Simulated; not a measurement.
Calculated with an electronic-structure code: CeRh$_{2}$, settings compared

Run with:

```bash
dft run input.yaml --threads 1 --pin off --max-ram 2560MiB --backend cpu --events-out ev --progress --plain --runs-dir out
```

Input:

```yaml
crystal:
  lattice:
    - [0.0, 3.644474, 3.644474]
    - [3.644474, 0.0, 3.644474]
    - [3.644474, 3.644474, 0.0]
  atoms:
    - { symbol: Ce, position: [0.0, 0.0, 0.0] }
    - { symbol: Ce, position: [0.25, 0.25, 0.25] }
    - { symbol: Rh, position: [0.625, 0.625, 0.625] }
    - { symbol: Rh, position: [0.125, 0.625, 0.625] }
    - { symbol: Rh, position: [0.625, 0.625, 0.125] }
    - { symbol: Rh, position: [0.625, 0.125, 0.625] }
  symmetry: { tolerance: 0.0003 }
kpoints:
  mp_grid: { grid: [4, 4, 4], shift: [0, 0, 0] }
magnetization:
  spin_polarized: false
scf:
  occupations: { method: cold, width: 0.0399 }
hamiltonian:
  pseudopotentials: { kind: paw }
  xc: pbe
basis:
  ecutwfc: 420
output:
  forces: true
  stress: true
  eigenvalues: true
relax:
  max_steps: 40
  cell: {}
```

Origin of the cell: a known structure type with other elements, at an estimated volume, so it need not be a known compound.

Output of this run (shortened):

```
band count auto-derived: 65 (N_el = 92.0; filled up to band 46; 56 by the electrons, moments and atoms)
Pseudopotentials: kind: paw
Pseudopotential: Ce, paw, valence charge 12, recommended cutoff 420 eV (normal), Ce.paw
Pseudopotential: Rh, paw, valence charge 17, recommended cutoff 420 eV (normal), Rh.paw
Functional definition: PBE
  exchange = pbe_x(kappa = kappa, mu = beta*pi^2/3)
  correlation = pbe_c(beta = beta)
Crystal: 6 atoms, lattice volume = 96.813 Å³
Basis set: ecut = 420 eV, 1917 PW (Γ), exchange–correlation on 72×72×72 points (8 copies of the dense FFT grid, shifted against one another)
Bands: 65, of which v1, the nominal top of the filled ones, is band 46 counted from 1 (45 counted from 0)
Symmetry: 48 space group operations
Space group: Fd-3m (ITA 227), of the structure as read, at distance tolerance 1.4e-3 Å
[… 5 lines left out …]
Initial density: superposition of atomic densities (chi_scale 0.1, normalization cell, long waves kept (reshape's long-wave potential 0.00 eV rms))
Functional: x = pbe(κ = 0.804, μ = 0.219515), c = pbe(β = 0.066725)
SCF iter   1: F=—  HF=-38780.318651 eV  Δρ=2.60e-1  dr2=8.90e1
SCF iter   2: F=—  HF=-38768.238565 eV  S|Δr|=    0.00e0  Δρ=1.03e-1  dr2=1.00e1  defer=86
SCF iter   3: F=—  HF=-38766.251986 eV  S|Δr|=    0.00e0  Δρ=1.80e-2  dr2=1.72e-1  defer=98
SCF iter   4: F=—  HF=-38766.262136 eV  S|Δr|=    0.00e0  Δρ=7.03e-3  dr2=3.94e-2  defer=95
SCF iter   5: F=—  HF=-38766.258965 eV  S|Δr|=    0.00e0  Δρ=1.51e-3  dr2=1.19e-3  defer=95
SCF iter   6: F=—  HF=-38766.258867 eV  S|Δr|=    0.00e0  Δρ=8.05e-4  dr2=4.09e-4  defer=95
SCF iter   7: F=—  HF=-38766.258799 eV  S|Δr|=    0.00e0  Δρ=8.14e-5  dr2=1.33e-5  defer=95
SCF iter   8: F=—  HF=-38766.258791 eV  S|Δr|=    0.00e0  Δρ=2.05e-5  dr2=7.87e-7  defer=95
SCF iter   9: F=-38766.258791 eV  HF=-38766.258791 eV  S|Δr|=    0.00e0  Δρ=5.60e-6  dr2=2.35e-8
relax step   1: F+E_penalty+E_count = -38766.258791 eV  Δ(F+E_penalty+E_count) = +0.000e0 eV  max|allowed force component| = 3.701e-17 eV/Å  Δτ_max = 0.0000 Å  P = +22.126 GPa  Ω = 96.813 Å³ […]
relax step   2: F+E_penalty+E_count = -38766.909943 eV  Δ(F+E_penalty+E_count) = -6.512e-1 eV  max|allowed force component| = 1.897e-16 eV/Å  Δτ_max = 0.0000 Å  P = -4.519 GPa  Ω = 111.674 Å³ […]
relax step   3: F+E_penalty+E_count = -38766.959815 eV  Δ(F+E_penalty+E_count) = -4.987e-2 eV  max|allowed force component| = 2.837e-16 eV/Å  Δτ_max = 0.0000 Å  P = -0.890 GPa  Ω = 108.841 Å³ […]
relax step   4: F+E_penalty+E_count = -38766.961877 eV  Δ(F+E_penalty+E_count) = -2.062e-3 eV  max|allowed force component| = 2.251e-16 eV/Å  Δτ_max = 0.0000 Å  P = -0.017 GPa  Ω = 108.217 Å³ […]
relax step   5: F+E_penalty+E_count = -38766.967325 eV  Δ(F+E_penalty+E_count) = -5.448e-3 eV  max|allowed force component| = 6.476e-17 eV/Å  Δτ_max = 0.0000 Å  P = +0.001 GPa  Ω = 108.217 Å³  stress off target by 7.39e-4 GPa […]
SCF 5 converged in 7 iterations: F = -38766.967325 eV  dr2 = 9.94e-12
basis re-selected at this cell: Δ(F+E_penalty+E_count) = -5.448e-3 eV, ΔP = +0.018 GPa vs the last step (what re-selecting the basis moved, of the pressure what is left beyond the Pulay corre […]
SCF converged after 7 iterations
Stability not checked: this state was not tested for a lower state beside it, because cold or Methfessel-Paxton smearing, or corrected tetrahedra, fill the levels in a way that the test cannot read (fill_not_monotonic; […]
Free energy (F): -38766.967325 eV
Harris-Foulkes:  -38766.967325 eV  (|F-HF|=0.00e0)
Internal energy: -38766.964068 eV  (E = F + TS)
E sigma→0 (E₀):  -38766.966239 eV
Entropy (-TS):   -0.003257 eV (-0.543 meV/atom)
Fermi energy:    19.241093 eV
--- Per-component energies (eV) ---
  E_band       = -417.770490
  E_kinetic    = 3046.256653
  E_local      = -8769.935353  (includes V_loc(G=0)·N_el)
  E_nonlocal   = 1331.794264
  E_hartree    = 3302.489388
  E_xc         = -1339.207638
  E_vxc        = -1616.600090  (∫ρ·V_xc dr)
  E_paw        = -25303.968181  (= ΣΔE_a)
  E_vpaw       = -1014.268434  (= ΣTr[D̂ρ^β])
  E_aug_tail   = 0.003417  (compensation charges beyond the density's cutoff)
  E_ewald      = -11034.396618
  E_smearing   = -0.003257  (= −TS)
  Σ components = -38766.967325   (vs F -38766.967325, Δ=0.00e0)
--- Forces (eV/Å), atoms counted from 1 ---
  atom   1  Ce     0.000000     0.000000     0.000000
  atom   2  Ce    -0.000000    -0.000000     0.000000
  atom   3  Rh     0.000000    -0.000000     0.000000
  atom   4  Rh     0.000000    -0.000000     0.000000
  atom   5  Rh     0.000000    -0.000000     0.000000
  atom   6  Rh     0.000000    -0.000000    -0.000000
  max |Σ_I F_I| component: 3.70e-17 eV/Å
--- Stress (GPa, compression-positive) ---
        0.000739      -0.000000      -0.000000
       -0.000000       0.000739       0.000000
       -0.000000       0.000000       0.000739
  P = ⅓ Tr σ = 0.0007 GPa (0.007 kbar)
--- Relaxed structure (4 steps of the walk, 4 accepted, 1 SCFs on fresh bases) ---
  F+E_penalty+E_count = -38766.967325 eV   max|allowed force component| = 6.476e-17 eV/Å   (the final SCF, on the basis selected at the relaxed cell)
  cell:  # Å, volume = 108.2174 Å³
    - [0.0, 3.782298, 3.782298]
    - [3.782298, 0.0, 3.782298]
    - [3.782298, 3.782298, 0.0]
  atoms:
    - { symbol: Ce, position: [0.0, 0.0, 0.0] }
    - { symbol: Ce, position: [0.25, 0.25, 0.25] }
    - { symbol: Rh, position: [0.625, 0.625, 0.625] }
    - { symbol: Rh, position: [0.125, 0.625, 0.625] }
    - { symbol: Rh, position: [0.625, 0.625, 0.125] }
    - { symbol: Rh, position: [0.625, 0.125, 0.625] }
```

The same input was run again with these changes:

1. `crystal.symmetry` { tolerance: 0.0003 } → { detect: false }
2. `hamiltonian.hubbard` default → { sites: [{ species: Rh, l: d, u_eff: 4.0 }], double_counting: amf }; `scf.mixing.algorithm` default → anderson; `scf.mixing.beta` default → 0.2; `scf.mixing.ndim` default → 16; `scf.initial_density.chi_scale` default → 0.0
3. `scf.mixing.algorithm` default → msr1; `scf.mixing.beta` default → 0.7; `scf.mixing.ndim` default → 16
4. `basis.ecutwfc` 420 → "800 eV"

| run | end | SCF iterations | volume (Å³/atom) | max force component (eV/Å) | moment (μB) | ΔE(σ→0) (meV/atom) |
| --- | --- | --- | --- | --- | --- | --- |
| base | converged | 36 | 18.04 | 0.000 | – | 0 |
| 1 | converged | 39 | 18.03 | 0.002 | – | 0.00 |
| 2 | converged | 73 | 18.04 | 0.000 | – | – |
| 3 | converged | 56 | 18.04 | 0.000 | – | 0.00 |
| 4 | converged | 40 | 18.03 | 0.000 | – | -1.89 |

Energies are compared only where functional, datasets, charge and starting cell are the same.

Caveats of the base run: f shells without a U or exact exchange are poorly placed; no spin polarisation, so a magnetic state may lie lower; no spin-orbit coupling, though heavy elements are present; the k mesh is coarse if the cell is a metal; the relaxation held the start's symmetry, so the end may be a saddle point.

Run 1: the displaced walk ended near the symmetry of the start; the program displaced the start to leave a saddle point.

The base run ran for 11 s on 1 thread of Intel(R) Xeon(R) 6975P-C (Granite Rapids), on a shared host, peak memory 0.42 GiB, from the program's own first density.
